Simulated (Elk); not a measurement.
## CuO: equation of state with PBE

The system is CuO.

```xyz
2
Lattice="0.0000 2.3273 2.3273 2.3273 0.0000 2.3273 2.3273 2.3273 0.0000" Properties=species:S:1:pos:R:3 pbc="T T T"
Cu    0.0000    0.0000    0.0000
O     1.1636    1.1636    1.1636
```

Measurements of this composition are mostly on another form, of space group No. 15.

| Property | Result |
| --- | --- |
| Program | Elk 11.2.3 (patched build) |
| Task | equation of state |
| Functional | PBE |
| Potentials or basis | APW+lo converged |
| rgkmax | 10 |
| k mesh | 10 × 10 × 10 |
| Occupations | fermi-dirac, width 0.05 eV |
| Spin | no spin polarisation |

```yaml
Equilibrium_volume: "11.58 Å³/atom (rough: see the caveat)"
Bulk_modulus: 137 GPa (rough)
```

Energy against volume, from the lowest point:
```tsv
volume (Å³/atom)	energy (meV/atom)
11.848	0.00
12.100	6.72
12.353	17.07
12.605	30.64
12.857	47.06
13.109	66.00
13.361	87.13
```

All runs of the series together: 33 min on 4 threads of Arm Neoverse N1, on a shared host.

Caveat: the minimum lies near or beyond the end of the volumes run; the run has no spin polarisation.
